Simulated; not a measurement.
Equilibrium volume of EuS by functional

```yaml
crystal:
  lattice:
    - [0.00000, 2.92422, 2.92422]
    - [2.92422, 0.00000, 2.92422]
    - [2.92422, 2.92422, 0.00000]
  atoms:
    - { symbol: Eu, position: [0.00000, 0.00000, 0.00000] }
    - { symbol: S, position: [0.50000, 0.50000, 0.50000] }
```

The structure comes from a relaxation in the same program, started in the rocksalt type, and has space group Fm-3m. Whether it is a known phase or the ground state wasn't checked.

Where the f shell is localised, expect the real compound to differ from this run without U.

The magnetic state is the one reached from the start moments; no search over orders was made, so it needn't be the ground state.

No spin–orbit coupling, which matters for the heavy atoms here.

All-electron LAPW, scalar-relativistic.

Sampling and basis: a Γ-centred 10×10×10 k mesh, Fermi–Dirac smearing of 0.08 eV, basis error target 0.25 meV/atom, spin-polarised from start moments Eu1 7 μB.

With PBE, a Birch–Murnaghan fit over five volumes gives V0 = 25.06 Å³/atom, B0 = 51.6 GPa and B0′ = 4.36. At the listed cell (25.01 Å³/atom) the functionals give these pressures:

```tsv
functional	P (GPa)
PBE	0.11
LDA	-5.35
PBEsol	-3.22
r²SCAN	0.78
```

Problem. Taking the stiffness at this cell, B = B0 + B0′P = 52.1 GPa, to hold for all functionals, estimate each one's zero-pressure volume for this shape.

Solution. Murnaghan's form from the cell, V0 = V (1 − B0′P/B)^(−1/B0′), gives PBEsol 23.68, r²SCAN 25.39 Å³/atom, against 25.06 for PBE; in length, PBEsol -1.9 %, r²SCAN +0.4 % from PBE. Each functional's own stiffness differs, by 20 to 30 % at times, and the shifts of volume are uncertain by as much. LDA lies too far from zero pressure for this estimate.

Timing: 8 timed runs behind this (inputs of 2 atoms) needed 51 to 84 s of wall time each (median 54 s), on one thread of Arm Neoverse V2 (where recorded). Launch command: `dft run input.yaml --threads 1 --pin off --max-ram 3072MiB --backend cpu --events-out ev --progress --plain --runs-dir out`. Some hosts were shared, and the program was a development build.
